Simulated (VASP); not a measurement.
From an unnamed-code input to VASP: LiBr (strained rocksalt)

Unnamed-code input

```yaml
crystal:
  lattice:
    - [0.0547566831, 2.739530425, 2.739530425]
    - [2.739530425, 0.0547566831, 2.739530425]
    - [2.739530425, 2.739530425, 0.0547566831]
  atoms:
    - { symbol: Li, position: [0.0, 0.0, 0.0] }
    - { symbol: Br, position: [0.5, 0.5, 0.5] }
kpoints:
  mp_grid: { grid: [8, 8, 8] }
  band_path:
    path:
      - [0.0, 0.0, 0.0]
      - [0.5, 0.0, 0.5]
      - [0.625, 0.25, 0.625]
      - [0.375, 0.375, 0.75]
      - [0.5, 0.5, 0.5]
      - [0.5, 0.25, 0.75]
      - [0.075, 0.075, 0.15]
    npoints: 1
hamiltonian:
  xc: pbe
scf:
  occupations: { method: fermi_dirac, width: 0.02 }
  n_extra_bands: 4
output:
  forces: true
  stress: true
  eigenvalues: true
```

Task: Which VASP files do the same job?

Result: 

INCAR

```
ENCUT = 520
IBRION = -1
GGA = PE
LASPH = .TRUE.
ISIF = 2
LREAL = .FALSE.
EDIFF = 1E-7
NBANDS = 12
NELM = 120
ISMEAR = -1
LCHARG = .TRUE.
PREC = Accurate
LWAVE = .FALSE.
LELF = .TRUE.
NSW = 0
SIGMA = 0.02
```

KPOINTS

```
KPOINTS created by Atomic Simulation Environment
0
Gamma
8 8 8
0 0 0
```

KPOINTS_OPT

```
special points
7
Reciprocal
0.0000000000 0.0000000000 0.0000000000 1
0.5000000000 0.0000000000 0.5000000000 1
0.6250000000 0.2500000000 0.6250000000 1
0.3750000000 0.3750000000 0.7500000000 1
0.5000000000 0.5000000000 0.5000000000 1
0.5000000000 0.2500000000 0.7500000000 1
0.0750000000 0.0750000000 0.1500000000 1
```

POSCAR

```
Li Br
 1.0000000000000000
     0.0547566831000000    2.7395304249999999    2.7395304249999999
     2.7395304249999999    0.0547566831000000    2.7395304249999999
     2.7395304249999999    2.7395304249999999    0.0547566831000000
 Li  Br
   1   1
Cartesian
  0.0000000000000000  0.0000000000000000  0.0000000000000000
  2.7669087665500007  2.7669087665500003  2.7669087665500003
```

VASP ran with the recommended PBE PAW datasets (10 valence electrons in the cell). Other inputs would serve too.

```csv
,unnamed code,VASP
gap between bands v and c,5.05 eV,5.06 eV
least direct gap,5.05 eV,5.06 eV
pressure,1.4 GPa,1.3 GPa
```

The two codes use different PAW datasets and cutoffs. VASP's cell holds 10 valence electrons and the unnamed code's 10. The unnamed code's stress includes a Pulay correction; VASP's doesn't.

Timing: the PBE single point behind this (2 atoms in its input) took 16 s of wall time on one MPI rank of Intel Xeon 6975P-C. Command: `mpirun -np 1 vasp_std`. The host was shared, so the time is rough.
